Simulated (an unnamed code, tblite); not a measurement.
SbSCl: GFN1-xTB, run from Python

These are simulated results from tblite 0.8.0, not measurements. The cell was built from a prototype and was relaxed with r2SCAN in plane waves (unnamed code). It may be hypothetical. It is a single sheet, repeated along a and b, with vacuum along c. All runs are without spin polarisation.

The sheet's in-plane cell has a = 3.803 Å, b = 3.803 Å (γ = 120.0°), and its outermost atoms lie 3.42 Å apart along the normal. Around Sb lie 3 S at 2.67 Å and 3 Cl at 2.91 Å; around S lie 3 Sb at 2.67 Å; around Cl lie 3 Sb at 2.91 Å.

tblite solves periodic systems at the zone centre alone, so the script builds a cluster of 3×3×1 conventional cells (27 atoms), which folds in a coarse mesh of k points.

run.py reads:

```python
import json
from ase import Atoms
from ase.build import make_supercell
from ase.units import Bohr, GPa, Hartree
from tblite.interface import Calculator

atoms = Atoms(['Sb', 'S', 'Cl'],
              cell=[[3.803492, 0.0, -0.0], [-1.901746, 3.293921, 0.0], [-0.0, 0.0, 30.039144]],
              scaled_positions=[[0.333333, 0.666667, 0.303855], [0.666667, 0.333333, 0.354489], [0.666667, 0.333333, 0.240484]],
              pbc=True)
cluster = make_supercell(atoms, [[3, 0, 0], [0, 3, 0], [0, 0, 1]])
calc = Calculator('GFN1-xTB', cluster.numbers, cluster.positions / Bohr, lattice=cluster.cell[:] / Bohr, periodic=cluster.pbc)
calc.set('temperature', 0.02 / Hartree)
calc.set('max-iter', 150)
res = calc.singlepoint()
levels = res.get('orbital-energies') * Hartree
nv = round(res.get('orbital-occupations').sum() / 2)
cells = len(cluster) // len(atoms)
out = {'energy_per_cell': res.get('energy') * Hartree / cells, 'homo': levels[nv - 1], 'lumo': levels[nv],
       'stress': (-res.get('virial') * Hartree / cluster.get_volume() / GPa).tolist(), 'charges': res.get('charges')[:len(atoms)].tolist(), 'electrons': 2 * nv / cells}
json.dump(out, open('results.json', 'w'))
for key, value in out.items():
    print(key, value)
```

Command: `python run.py`.

What it printed:

```
------------------------------------------------------------
  cycle        total energy    energy error   density error
------------------------------------------------------------
      1     -91.87616846735  -9.1773087E+01   8.4823197E-01
      2     -65.29573798710   2.6580430E+01   1.1634276E+00
      3     -91.67108766330  -2.6375350E+01   5.3090756E-01
      4     -94.92254618627  -3.2514585E+00   3.0184450E-01
      5     -95.17344508189  -2.5089890E-01   1.8229045E-01
      6     -95.41795819197  -2.4451311E-01   4.5943945E-03
      7     -95.41746501550   4.9317647E-04   7.7824514E-03
      8     -95.41800278930  -5.3777381E-04   1.6533752E-03
      9     -95.41802759426  -2.4804952E-05   1.1667070E-04
     10     -95.41802764812  -5.3866103E-08   8.0909674E-05
     11     -95.41802769085  -4.2728018E-08   3.7551808E-05
     12     -95.41802770195  -1.1098720E-08   5.5828661E-06
------------------------------------------------------------

energy_per_cell -288.49519838683267
homo -12.39244571026595
lumo -9.170983485280821
stress [[-1.5152689542994198, -2.7581422944430027e-06, -6.370710012340113e-06], [-2.7581422944642416e-06, -1.5152724148981032, 3.6569613755891576e-06], [-6.370710012346851e-06, 3.6569613755220028e-06, -1.8378492565219904]]
charges [0.4272807122950608, -0.1936034209845406, -0.2336774660317123]
electrons 18.0
```

The cycle table is in hartree for the whole cluster, and the lines after it are in eV (the energy for one cell). The printed stress is in GPa and positive in compression, and the pressure is its mean diagonal, here averaged over the vacuum too.

GFN1-xTB gives a gap of 3.22 eV. On the same cell, plane-wave PBE (unnamed code, 12×12×1 k points and the special points) gives a gap of 1.66 eV and r2SCAN a gap of 1.84 eV; on shared hosts these took about 21 and 51 core-seconds on the 3-atom cell. Spin-orbit coupling, left out in all these runs, can cut or reorder the gap by tenths of an eV, up to about 1 eV with Pb or Bi. xTB was fitted to molecules, so gaps, charges and pressures of solids can be far off, and the gap also depends on the size of the cluster.

xTB was fitted mostly to molecules, and a small cluster samples few k points, so gaps, pressures and kinks along a curve can be far from a solid's.

No spin-orbit coupling is included; it can move band edges with weight on the heavy atoms by tenths of an eV.
